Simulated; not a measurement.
The computed numbers are results of PBEsol, scalar-relativistic (collinear spin) in a plane-wave PAW code at 420 eV, Γ-centred 10×10×10 mesh, 0.05 eV Gaussian smearing. The datasets are the program's generated set soft_2.

The calculation on LiXS2, where X is one element, gave:

| Item | Value |
| --- | --- |
| Space group | R-3m (No. 166) |
| Conventional cell | a = 3.402 Å, b = 3.402 Å, c = 18.314 Å, α = 90.00°, β = 90.00°, γ = 120.00° |
| Volume | 15.30 Å³/atom |
| Band gap | zero (metallic) |
| Density of states at the Fermi level | about 0.5 states/(eV·atom) |
| Magnetic state | non-magnetic (the starting moments died out) |
| Site spin moments | none |
| Formation energy from the elements (0 K, uncorrected) | -1.49 eV/atom |
| Bulk modulus (Birch–Murnaghan) | 71 GPa |
| Pressure derivative B0′ | 4.5 |

Sites: Li on 3b, X on 3a, S on 6c.

Q: Which element is X?
A. Ti
B. Cr
C. Ca
D. V

A: A. X is Ti, so the compound is LiTiS2.

The cell came from substitution into a structure type; whether the compound takes it is for experiment to say.

The starting moments died out; a magnetic state reached from other starts isn't excluded. No antiparallel order was tried, and in such compounds it can hold moments and open a gap where a parallel start collapses.

Run times: 5 of the runs behind this (inputs of 4 atoms) took 16 to 20 s of wall time each (median 20 s), on 4 threads (processor not recorded). The program was a development build.
